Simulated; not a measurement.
Levels of theory on SrTe (WC-type start)

The compound was started in one structure type and brought to zero pressure at each level (plane-wave PAW code unnamed, Gaussian smearing of 0.05 eV, scalar-relativistic unless SOC, spin–orbit coupling, is named).

The start came from a table of structure types; no claim is made that the compound takes it.

The cell at PBEsol (neighbours within 15 % of each site's shortest distance, so a longer bond may be listed from one end only): It takes space group P-6m2 (No. 187, hexagonal). Conventional cell: a = 4.506 Å, b = 4.506 Å, c = 4.163 Å, α = 90.00°, β = 90.00°, γ = 120.00°. Around Sr (site symmetry -6m2) lie 6 Te at 3.33 Å. Te (site symmetry -6m2) is surrounded by 6 Sr at 3.33 Å.

| level | cutoff (eV) | k-mesh | final group | a (Å) | c (Å) | V (Å³/atom) | gap (eV) | B0 (GPa) | E_f (eV/atom) |
| --- | --- | --- | --- | --- | --- | --- | --- | --- | --- |
| PBEsol | 420 | 8×8×8 | P-6m2 | 4.506 | 4.163 | 36.60 | 1.72 | 34 | -1.60 |
| PBE | 420 | 10×10×8 | P-6m2 | 4.590 | 4.219 | 38.49 | 1.86 | 30 | -1.61 |

**Question.** What does r²SCAN (500 eV, 6×6×6 mesh) give?

**Answer.** final group P-6m2, a (Å) 4.581, c (Å) 4.212, V (Å³/atom) 38.28, gap (eV) 2.29, B0 (GPa) 33, E_f (eV/atom) -1.88.

Volumes against PBE: PBEsol −4.9 %, r²SCAN −0.5 %. PBEsol < PBE is the usual order of volumes: a stronger gradient correction lowers the energy of inhomogeneous, expanded densities and so lengthens the bonds (here 1.7 % in length from PBEsol to PBE, a third of the change in volume). Of these two, the larger cell is the softer: stretching the PBEsol crystal to the PBE volume along its own (Murnaghan) curve would take its modulus to B0 (V0/V)^B0′ = 34 × (36.60/38.49)^4.0 = 28 GPa, against 30 GPa found, so volume alone would soften it more than is found. r²SCAN widens the gap by 0.43 eV over PBE, as meta-GGAs in the generalised Kohn–Sham scheme often do. The formation energy spans 0.28 eV/atom over the functionals (r²SCAN lowest, PBE and PBEsol highest); the spread holds the functional's effect on the elements as well as on the compound.

The heavy elements are treated without spin–orbit coupling. The PAW datasets are PBE ones. Gaps are (generalised) Kohn–Sham gaps. E_f is the formation energy from the elements run alike, at 0 K, without zero-point energy or dispersion between the molecules, chains or layers of the solid elements; it is good to about 0.01 eV/atom as a calculation.

All runs used the PAW datasets of the set soft_2.

Wall-clock times with 2 atoms in the input, where recorded: PBEsol fixed-volume relaxation (4 runs), 7.8 to 11 s each on 4 threads; PBEsol single point, 12 s on 4 threads; PBE fixed-volume relaxation (7 runs), 9.6 to 15 s each on 2 threads; r2SCAN fixed-volume relaxation (5 runs), 11 to 17 s each on 2 threads; PBE single point, 28 s on 2 threads; r2SCAN single point, 29 s on 2 threads. They ran on Arm Neoverse V1 or Arm Neoverse V2 (where recorded). Launch command of the longest: `dft run input.yaml --threads 2 --pin off --max-ram 2662MiB --backend cpu --events-out ev --progress --plain --runs-dir out`. The times give a sense of scale, and aren't a controlled comparison. Some hosts were shared, and the program was a development build.
